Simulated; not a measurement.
Theory: DFT PBE, scalar-relativistic, plane waves, PAW. Each cell gets a short relaxation within its symmetry: 420 eV, a coarse mesh through Γ, smearing of 0.2 eV, at most 16 steps to 0.08 eV/Å and 0.8 GPa. No spin polarisation. Energies are free energies per atom, good to about 0.1 eV/atom between metallic cells, end volumes are rough, and groups of ends are read at 0.1 Å.

Two trial cells of SnBi5O2, not yet relaxed:

A.

```
CELL_PARAMETERS angstrom
5.76665 0.00000 0.00000
-2.88333 4.99407 0.00000
0.00000 0.00000 7.33094
ATOMIC_POSITIONS crystal
Sn 0.00000 0.00000 0.50000
Bi 0.50000 0.00000 0.00000
Bi 0.00000 0.50000 0.00000
Bi 0.50000 0.50000 0.00000
Bi 0.33333 0.66667 0.63783
Bi 0.66667 0.33333 0.36217
O 0.33333 0.66667 0.92952
O 0.66667 0.33333 0.07048
```

B.

```
CELL_PARAMETERS angstrom
3.95000 0.00000 0.00000
0.00000 3.95000 0.00000
0.00000 0.00000 12.30000
ATOMIC_POSITIONS crystal
Sn 0.00000 0.00000 0.43000
Bi 0.00000 0.00000 0.10000
Bi 0.50000 0.50000 0.90000
Bi 0.00000 0.00000 0.74000
Bi 0.50000 0.50000 0.58000
Bi 0.50000 0.50000 0.27000
O 0.00000 0.50000 0.00000
O 0.50000 0.00000 0.00000
```

Question: Does the order of the two change on relaxation?

Answer: As given, B is lower by 3.93 eV/atom. Relaxed, B is lower by 0.23 eV/atom, so the order holds. A goes from P-3m1 at 26.4 Å³/atom to P-3m1 at 30.7 Å³/atom and gains 3.72 eV/atom. B goes from P4mm at 24.0 Å³/atom to P4mm at 24.9 Å³/atom and gains 0.03 eV/atom. The closest pair in A goes from Bi–O at 1.74 Å to Bi–O at 2.19 Å. The closest pair in B goes from Bi–O at 2.33 Å to Bi–O at 2.35 Å. At the end: counting Bi or Sn atoms around O (for each partner element, those within 1.25 times its shortest distance or 1.15 times the sum of covalent radii, where it is the nearest in units of that sum or under 1.3), A and B both have O 4.

Spin–orbit coupling, which can matter for Bi, is left out.

Cost: of two of the runs behind this (PBE cell relaxation; inputs of 8 atoms), the shorter took 23 s of wall time and the longer 29 s, on one thread of AMD EPYC 9R45 (Zen 5). Launch command: `dft run input.yaml --threads 1 --pin off --max-ram 2560MiB --backend cpu --events-out ev --progress --plain --runs-dir out`. The hosts were shared, so the times are rough. The program was a development build.
